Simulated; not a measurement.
**RaS (CsCl type): response to moved atoms and strain**

How does RaS (CsCl type) push back when it is distorted? Each run changes the relaxed cell in one way. This structure was made by substitution into a known type, so it needn't be the compound's stable form.

Program: an electronic-structure code. Level of theory: DFT LDA, scalar-relativistic, plane waves, PAW. These are calculated values, not measurements.

1 further run of the same task is left out (it didn't finish).

## Step 1: Starting point

It takes space group Pm-3m (No. 221, cubic). The conventional cell has a = 3.833 Å, b = 3.833 Å, c = 3.833 Å, α = 90.00°, β = 90.00°, γ = 90.00°. Around Ra (site symmetry m-3m) lie 8 S at 3.32 Å. S (site symmetry m-3m) is surrounded by 8 Ra at 3.32 Å.

Structure file:

```cif
data_structure
_symmetry_space_group_name_H-M 'Pm-3m'
_symmetry_Int_Tables_number 221
_cell_length_a 3.8331
_cell_length_b 3.8331
_cell_length_c 3.8331
_cell_angle_alpha 90.000
_cell_angle_beta 90.000
_cell_angle_gamma 90.000
_cell_volume 56.32
loop_
_atom_site_label
_atom_site_type_symbol
_atom_site_symmetry_multiplicity
_atom_site_Wyckoff_symbol
_atom_site_fract_x
_atom_site_fract_y
_atom_site_fract_z
_atom_site_occupancy
Ra1 Ra 1 a 0.00000 0.00000 0.00000 1
S1 S 1 b 0.50000 0.50000 0.50000 1
```

This cell comes from an earlier session at LDA: 28.159 Å³/atom at 0.00 GPa, on a 6×6×6 mesh.

The changes: atom 1 (Ra) moved 0.02 Å along z; strain e3 = -0.02, atoms carried along.

## Step 2: Atom 1 (Ra) moved 0.02 Å along z

Input file input.yaml:

```yaml
crystal:
  lattice:
    - [3.8331065738, 0.0, 0.0]
    - [0.0, 3.8331065738, 0.0]
    - [0.0, 0.0, 3.8331065738]
  atoms:
    - { symbol: Ra, position: [0.0, 0.0, 0.0052177] }
    - { symbol: S, position: [0.5, 0.5, 0.5] }
basis:
  ecutwfc: 600
  ecutrho_ratio: 5
kpoints:
  mp_grid: { grid: [6, 6, 6] }
hamiltonian:
  xc: lda
scf:
  occupations: { method: gaussian, width: 0.05 }
output:
  forces: true
  stress: true
  eigenvalues: true
  write_density: true
  write_potential: true
  elf: true
  volumetric_format: npy
```

Command:

```console
dft run input.yaml --threads 4 --pin off --max-ram 4096MiB --backend cpu --events-out ev --progress --plain --runs-dir out
```

Output, cut to the lines that bear on the results:

```text
Warning: RAYON_NUM_THREADS=4 ignored (pool sized by the plan → 4); use --threads N
[...]
Pseudopotentials: kind: paw
Pseudopotential: Ra, paw, valence charge 20, recommended cutoff 540 eV (normal), Ra.paw
Pseudopotential: S, paw, valence charge 6, recommended cutoff 420 eV (normal), S.paw
Functional definition: SPW92
[...]
Crystal: 2 atoms, lattice volume = 56.319 Å³
Basis set: ecut = 600 eV, 1863 PW (Γ)
Bands: 17, of which v1, the nominal top of the filled ones, is band 13 counted from 1 (12 counted from 0)
Symmetry: 8 space group operations
Space group: P4mm (ITA 99), of the structure as read, at distance tolerance 3.8e-5 Å
k-points: 40 of 216 (time reversal used)
[...]
SCF iter   1: F=—  HF=-15881.046576 eV  |F-HF|=—  |Δ(HF+E_count)|=         —  Δρ=2.51e-2  dr2=5.63e-1  ethr=3.10e-3  ⟨swp⟩=7.9  Hψ=4379  notcnv=0
[...]
SCF iter   7: F=-15880.851812 eV  HF=-15880.851812 eV  |F-HF|=1.26e-10  |Δ(HF+E_count)|=   1.15e-8  Δρ=1.11e-6  dr2=5.31e-10  ethr=1.30e-10  ⟨swp⟩=6.2  Hψ=4186  notcnv=0
[...]
SCF converged after 7 iterations
Free energy (F): -15880.851812 eV
[...]
E sigma→0 (E₀):  -15880.851812 eV
Fermi energy:    11.222529 eV
[...]
--- Forces (eV/Å), atoms counted from 1 ---
  atom   1  Ra     0.00000000     0.00000000    -0.02888673
  atom   2  S     -0.00000000     0.00000000     0.02887804
[...]
--- Stress (GPa, compression-positive) ---
        0.001518       0.000000       0.000000
        0.000000       0.001518       0.000000
        0.000000       0.000000       0.000055
  P = ⅓ Tr σ = 0.0010 GPa (0.010 kbar)
--- Band table (eV; the first three rows and the last of 40) ---
  k-point 0: bands = ["-52.0566", "-52.0565", "-52.0446", "-52.0446", "-52.0445", "-18.3697", "-0.6135", "0.4410", "0.4410", "0.4419", "10.4442", "10.4470", "10.4470", "11.9969", "12.0008", "13.7402", "18.2882"]
[...]
```

Run time: 3.9 s. Hardware: 4 threads of an x86-64 CPU, shared host; peak memory 0.53 GiB.

Read off: volume 28.159 Å³/atom, pressure 0.00 GPa, mesh gap 1.55 eV.

Forces on the atoms, as numbers:

```csv
atom,x (eV/Å),y (eV/Å),z (eV/Å)
Ra1,0.000,0.000,-0.029
S2,0.000,0.000,0.029
```

Density in a lattice plane of the grid's cell (edges 3.83 and 3.83 Å, at 0.000 of the third edge), which holds Ra.

Ten even steps from ' ' (-0.23 e/Å³) to '@' (41.06 e/Å³):
```
....::..                                  ..::..
::::....                                  ....::
....                                          ..
                                                
                                                
                                                
                                                
                                                
                                                
                                                
                                                
                                                
                                                
                                                
                                                
                                                
::..                                          ..
..::::..                                  ..::::
--::::....                              ....::::
@@--::....                              ....::--
```
Columns run along the first of these edges and rows up along the second, over one cell in 24 and 20 even steps from the bottom left corner. Atoms in the plane (fractional): Ra at (0.00, 0.01).

ELF in the same plane.

Ten even steps from '0' (0.00) to '9' (0.73):
```
001379997410001479997310
013689996310001369998631
567899975210001257999876
999999853100000135899999
999997531000000013579999
999864210000000001246899
665431100000100000113456
221110000011111000001112
000000000111111100000000
000000000111111100000000
000000000111111100000000
332110000011111000001123
776532100000000000123567
999875311000000011357899
999998631100000113689999
899999863100000136899999
456899985210001258999865
002589997410001479998520
000369997420002479996300
000269998520002589996200
```
Columns run along the first of these edges and rows up along the second, over one cell in 24 and 20 even steps from the bottom left corner. Atoms in the plane (fractional): Ra at (0.00, 0.01).

Both are smooth fields of the valence electrons: close to the nuclei they are not physical.

The highest ELF values outside the cores: 0.86 in the shell around S, 0.8 Å from S.

ELF in the plane through atom 1 (Ra) and two of its nearest S neighbours, 7.2 Å on a side, that atom in the middle and its first bond to the right.

Ten even steps from '0' (0.00) to '9' (0.86):
```
2786325773148997799961268
3772001674159971059961377
3774003774149984479961277
1587767862137999999841157
0146777620013689987410013
2211121000011122332112222
8875310003576642100247887
9999851037887776311589999
7589972168621268512799757
1039972267400047623899202
6579972158631268512799756
9999851036877887301589999
8887420012466753000136788
2222112332111100001211122
3100147898753100267776410
7411489999997312687677851
7721699745899414773004773
7732799401799414761002773
8621699867998413775236872
```
Atoms in the plane (Å from the middle): S (1.1, 3.1), S (3.3, 0.0), S (-3.3, 0.0), Ra (-2.2, 3.1), S (-1.1, -3.1), Ra (0.0, 0.0), Ra (2.2, -3.1).

## Step 3: Strain e3 = -0.02, atoms carried along

Input file input.yaml:

```yaml
crystal:
  lattice:
    - [3.8331065738, 0.0, 0.0]
    - [0.0, 3.8331065738, 0.0]
    - [0.0, 0.0, 3.7564444423]
  atoms:
    - { symbol: Ra, position: [0.0, 0.0, 0.0] }
    - { symbol: S, position: [0.5, 0.5, 0.5] }
basis:
  ecutwfc: 600
  ecutrho_ratio: 5
kpoints:
  mp_grid: { grid: [6, 6, 6] }
hamiltonian:
  xc: lda
scf:
  occupations: { method: gaussian, width: 0.05 }
output:
  forces: true
  stress: true
  eigenvalues: true
```

Command:

```console
dft run input.yaml --threads 4 --pin off --max-ram 4096MiB --backend cpu --events-out ev --progress --plain --runs-dir out
```

Output, cut to the lines that bear on the results:

```text
Warning: RAYON_NUM_THREADS=4 ignored (pool sized by the plan → 4); use --threads N
[...]
[... 4 set-up lines as earlier in the session ...]
[...]
Crystal: 2 atoms, lattice volume = 55.192 Å³
Basis set: ecut = 600 eV, 1847 PW (Γ)
Bands: 17, of which v1, the nominal top of the filled ones, is band 13 counted from 1 (12 counted from 0)
Symmetry: 16 space group operations
Space group: P4/mmm (ITA 123), of the structure as read, at distance tolerance 3.8e-5 Å
k-points: 40 of 216
[...]
SCF iter   1: F=—  HF=-15881.033023 eV  |F-HF|=—  |Δ(HF+E_count)|=         —  Δρ=2.50e-2  dr2=5.45e-1  ethr=3.10e-3  ⟨swp⟩=7.7  Hψ=4340  notcnv=0
[...]
SCF iter   7: F=-15880.843241 eV  HF=-15880.843241 eV  |F-HF|=5.64e-11  |Δ(HF+E_count)|=   1.13e-8  Δρ=1.05e-6  dr2=4.59e-10  ethr=1.34e-10  ⟨swp⟩=2.1  Hψ=2294  notcnv=0
[...]
SCF converged after 7 iterations
Free energy (F): -15880.843241 eV
[...]
E sigma→0 (E₀):  -15880.843241 eV
Fermi energy:    11.533461 eV
[...]
--- Forces (eV/Å), atoms counted from 1 ---
  atom   1  Ra     0.00000000     0.00000000     0.00000000
  atom   2  S      0.00000000     0.00000000     0.00000000
[...]
--- Stress (GPa, compression-positive) ---
        0.376083       0.000000       0.000000
        0.000000       0.376083       0.000000
        0.000000       0.000000       2.560032
  P = ⅓ Tr σ = 1.1041 GPa (11.041 kbar)
--- Band table (eV; the first three rows and the last of 40) ---
  k-point 0: bands = ["-51.7175", "-51.7090", "-51.7029", "-51.7029", "-51.6969", "-18.0512", "-0.3762", "0.7423", "0.7423", "0.8456", "10.7087", "10.7087", "10.8407", "12.2262", "12.2658", "14.1928", "18.4820"]
[...]
```

Wall time 2.2 s (4 threads of an x86-64 CPU, shared host); peak memory 0.51 GiB.

In short: volume 27.596 Å³/atom, pressure 1.10 GPa, gap on the mesh 1.39 eV.

## Step 4: The distortions side by side

| change | change of free energy (meV/atom) | largest force (eV/Å) | largest change of stress (GPa) |
| --- | --- | --- | --- |
| atom 1 (Ra) moved 0.02 Å along z | 0.14 | 0.029 | 0.01 |
| strain e3 = -0.02, atoms carried along | 4.43 | 0.000 | 2.56 |

Moving atom 1 by 0.02 Å meets a restoring force of 0.029 eV/Å along the move, a force constant of about 1.4 eV/Å². The strain e3 = -0.02 changes that stress component by +2.56 GPa (compression positive), a ratio of 128 GPa; that is a secant over a finite strain with the atoms carried along, not the elastic constant. No change lowers the energy by more than 0.5 meV/atom; other distortions weren't tried. Spin–orbit coupling is left out, though the cell holds Ra; in elements this heavy it can shift levels and gaps by tenths of an eV.

The gaps are Kohn-Sham values of a semilocal functional, not quasiparticle or optical gaps. Such gaps usually fall short of the measured ones.
